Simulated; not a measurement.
All numbers below come from an electronic-structure code, DFT PBE, scalar-relativistic, plane waves, PAW. Settings: cutoff 420 eV, Γ-centred meshes spaced at most about 0.3 Å⁻¹, and about 0.25 Å⁻¹ or finer for metals (2π included), Gaussian smearing. No spin polarisation.

Each guess is relaxed in cell and atoms at zero pressure, on a coarse mesh first where it starts far from rest and then on a converged one. The steps can't lower the symmetry of the start, but it can rise. Energies are static (0 K, no zero-point motion).

Two unrelaxed guesses for HfMg2C2:

Guess 1.

```xyz
5
Lattice="3.2076 0.0000 0.0000 -1.6038 2.7778 0.0000 0.0000 0.0000 7.7073" Properties=species:S:1:pos:R:3 pbc="T T T"
Mg    0.0000    1.8519    6.4955
Mg    1.6038    0.9259    1.2117
Hf    0.0000    0.0000    3.8536
C     0.0000    1.8519    2.4896
C     1.6038    0.9259    5.2177
```

Guess 2.

```xyz
5
Lattice="4.3802 0.0000 0.0000 0.0000 4.3802 0.0000 0.0000 0.0000 6.1945" Properties=species:S:1:pos:R:3 pbc="T T T"
Mg    0.0000    0.0000    0.0000
Mg    2.1901    2.1901    0.0000
Hf    2.1901    2.1901    3.0972
C     2.1901    0.0000    4.6459
C     0.0000    2.1901    1.5486
```

Task: Where do they end, and which end is lower?

Result: Guess 1 ends lower, by 268 meV/atom. Guess 1: P-3m1 at 13.7 Å³/atom → P-3m1 at 14.4 Å³/atom; Guess 2: P-4m2 at 23.8 Å³/atom → P-4m2 at 14.7 Å³/atom. Counting C atoms around Hf and Mg (those within 1.25 times the shortest such distance or 1.15 times the sum of covalent radii, 1.27 where that leaves under three), the end of guess 1 has Hf 6, Mg 3 and the end of guess 2 has Hf 4, Mg 4. End of guess 1. Conventional cell: a = 3.422 Å, c = 7.099 Å. Around Mg lie 3 C at 2.21 Å and 3 Hf at 3.02 Å; around Hf lie 6 C at 2.36 Å and 6 Mg at 3.02 Å; C has 3 Mg at 2.21 Å and 3 Hf at 2.36 Å. End of guess 2. Conventional cell: a = 3.660 Å, c = 5.486 Å. Mg on its first site has 4 C at 2.29 Å and 4 Mg at 2.59 Å; Hf is surrounded by 4 C at 2.28 Å and 2 Mg at 2.74 Å; C has 2 Hf at 2.28 Å and 4 Mg at 2.29 Å; 1 more site not described.

Ends held by symmetry can be saddle points. Spin–orbit coupling, which can matter for Hf, is left out.
